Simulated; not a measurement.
# Bands of AuBr

```
CELL_PARAMETERS angstrom
4.48550 0.00000 0.00000
-2.24275 3.88456 0.00000
0.00000 0.00000 8.04661
ATOMIC_POSITIONS crystal
Au 0.33333 0.66667 0.93803
Au 0.66667 0.33333 0.43803
Br 0.33333 0.66667 0.43797
Br 0.66667 0.33333 0.93797
```

Atom numbers follow the list: Au1, Au2, Br3, Br4.

The cell was built from the wurtzite type and relaxed in the same program, and has space group P6_3/mmc; it needn't be a known or the stable phase. The relaxation left the symmetry of that type.

No spin–orbit coupling, which matters for the heavy atoms here.

All numbers below come from DFT, PBE, all-electron LAPW, scalar-relativistic.

Numerical set-up: a Γ-centred 9×9×5 k mesh, Fermi–Dirac smearing of 0.05 eV, basis error target 1 meV/atom, no spin polarisation.

Points in fractions of the reciprocal vectors of this cell: Γ (0, 0, 0), M (0.5, 0, 0), K (0.333, 0.333, 0), A (0, 0, 0.5), L (0.5, 0, 0.5), H (0.333, 0.333, 0.5). The path joins them by straight lines in the order Γ–M–K–Γ–A–L–H–A–L; legs that retrace an earlier one aren't tabulated. Energies are in eV from the Fermi level.

**Question.** Metal or insulator at this level of theory?

**Answer.** No gap opens: metallic or semimetallic.

**Question.** Tabulate bands 64 to 71, counted from the lowest band of the run, along the path.

**Answer.** 
| k (1/Å) | point | band 64 | band 65 | band 66 | band 67 | band 68 | band 69 | band 70 | band 71 |
| --- | --- | --- | --- | --- | --- | --- | --- | --- | --- |
| 0.00 | Γ | -2.34 | -0.54 | -0.09 | -0.09 | -0.01 | -0.01 | 0.12 | 5.20 |
| 0.20 |  | -2.20 | -1.09 | -0.91 | -0.36 | -0.27 | 0.58 | 0.97 | 5.09 |
| 0.40 |  | -1.81 | -1.76 | -1.71 | -0.96 | -0.87 | 1.42 | 1.84 | 4.86 |
| 0.61 |  | -2.10 | -1.70 | -1.56 | -1.47 | -1.47 | 2.12 | 2.38 | 4.71 |
| 0.81 | M | -2.17 | -1.82 | -1.73 | -1.55 | -1.37 | 2.38 | 2.53 | 4.69 |
| 0.93 |  | -2.18 | -1.93 | -1.84 | -1.52 | -1.36 | 2.52 | 2.68 | 4.74 |
| 1.04 |  | -2.24 | -2.15 | -2.09 | -1.45 | -1.32 | 2.85 | 3.02 | 4.86 |
| 1.16 |  | -2.44 | -2.25 | -2.21 | -1.38 | -1.30 | 3.17 | 3.29 | 5.00 |
| 1.28 | K | -2.56 | -2.24 | -2.24 | -1.31 | -1.31 | 3.34 | 3.34 | 5.06 |
| 1.51 |  | -2.17 | -2.17 | -2.08 | -1.52 | -1.35 | 2.83 | 3.09 | 4.83 |
| 1.74 |  | -1.93 | -1.85 | -1.64 | -1.32 | -1.21 | 1.81 | 2.24 | 4.82 |
| 1.98 |  | -2.12 | -1.20 | -1.04 | -0.45 | -0.37 | 0.72 | 1.13 | 5.05 |
| 2.21 | Γ | -2.34 | -0.54 | -0.09 | -0.09 | -0.01 | -0.01 | 0.12 | 5.20 |
| 2.31 |  | -2.33 | -0.49 | -0.08 | -0.08 | -0.01 | -0.01 | 0.11 | 5.17 |
| 2.40 |  | -2.31 | -0.37 | -0.08 | -0.08 | -0.02 | -0.02 | 0.09 | 5.12 |
| 2.50 |  | -2.30 | -0.22 | -0.06 | -0.06 | -0.03 | -0.03 | 0.04 | 5.12 |
| 2.60 | A | -2.29 | -0.07 | -0.07 | -0.05 | -0.05 | -0.05 | -0.05 | 5.26 |
| 2.80 |  | -2.20 | -0.90 | -0.90 | -0.31 | -0.31 | 0.82 | 0.82 | 5.05 |
| 3.00 |  | -2.01 | -1.55 | -1.55 | -0.92 | -0.92 | 1.68 | 1.68 | 4.67 |
| 3.21 |  | -2.19 | -1.51 | -1.51 | -1.46 | -1.46 | 2.29 | 2.29 | 4.39 |
| 3.41 | L | -2.23 | -1.77 | -1.77 | -1.35 | -1.35 | 2.50 | 2.50 | 4.29 |
| 3.53 |  | -2.23 | -1.88 | -1.88 | -1.33 | -1.33 | 2.64 | 2.64 | 4.29 |
| 3.64 |  | -2.25 | -2.12 | -2.12 | -1.28 | -1.28 | 2.99 | 2.99 | 4.29 |
| 3.76 |  | -2.44 | -2.20 | -2.20 | -1.23 | -1.23 | 3.32 | 3.32 | 4.27 |
| 3.88 | H | -2.56 | -2.20 | -2.20 | -1.20 | -1.20 | 3.45 | 3.45 | 4.27 |
| 4.11 |  | -2.19 | -2.13 | -2.13 | -1.32 | -1.32 | 3.03 | 3.03 | 4.32 |
| 4.34 |  | -2.03 | -1.55 | -1.55 | -1.26 | -1.26 | 2.07 | 2.07 | 4.56 |
| 4.58 |  | -2.16 | -1.02 | -1.02 | -0.41 | -0.41 | 0.97 | 0.97 | 4.99 |
| 4.81 | A | -2.29 | -0.07 | -0.07 | -0.05 | -0.05 | -0.05 | -0.05 | 5.26 |

Run time: the run behind this (4 atoms in its input) needed 9.4 min (wall time) on one thread (processor not recorded). The program was a development build.
